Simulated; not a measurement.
## NaIrO2: reading a single point

```
Na O Ir
1.0
     3.29383    0.02560    0.02744
    -1.62474    2.74529    0.00650
     0.03107   -1.79972    5.22868
Na O Ir
1 2 1
Direct
  0.03950 0.97235 0.98787
  0.28062 0.47560 0.69769
  0.82032 0.60138 0.27757
  0.47260 0.01875 0.50234
```

Level: a composed functional ({exchange: {rpw86: 0.89, pbe: 0.11}, correlation: lda}), no spin polarisation; 420 eV; 6×7×4 Γ-centred mesh; fermi-dirac occupations (width 0.1 eV); the program, fixed geometry.

**Question.** Describe some of the short contacts.

**Answer.** O–Ir at 1.93 Å: least valence density 1.00 e/Å³ and ELF 0.25 there. Na–O at 2.16 Å: least valence density 0.22 e/Å³ and ELF 0.03 there, a closed-shell (ionic or weak) contact. Both are smooth PAW fields, read partly inside the augmentation spheres.

**Question.** Where is the largest force?

**Answer.** The largest is on Ir4: 4.97 eV/Å, components (4.52, 0.32, -2.06). It makes 146° with the line to a nearest neighbour, O2 at 1.93 Å, pointing away from it.

**Question.** Which element gives electrons and which takes them?

**Answer.** Bader charges in e: Na +0.86, Ir +1.23, O -1.05. In the mean Ir gives up most and O takes most.

**Question.** What is the band gap?

**Answer.** The gap on the k mesh is 1.25 eV; the mesh may miss the band edges, so the true gap of this level can be smaller.

**Question.** What does the stress say?

**Answer.** The pressure is 13.9 GPa (compression positive), so with the atoms held at these fractions the cell would first expand; the forces are large, so a full relaxation may end otherwise. The principal stresses 6.5, 10.7, 24.5 GPa differ, so its shape would change too.

**Question.** Which orbitals make up the band edges?

**Answer.** Within 0.7 eV of the edges, the states project mainly on Ir d (74 %) and O p (23 %) below the gap and on Ir d (60 %) and O p (28 %) above it.

Origin: a cell with some sites substituted, so it need not be a known compound. Caveats: an odd or shifted mesh can miss the band edges, so this level's true gap may be smaller; no spin-orbit coupling, which can shift this gap by tenths of an eV; atoms or cell far from equilibrium; forces of this functional can be a tenth off on these datasets.

Time and hardware: the run behind this (4 atoms in its input) took 49 s on one thread (processor not recorded). The program was a development build.
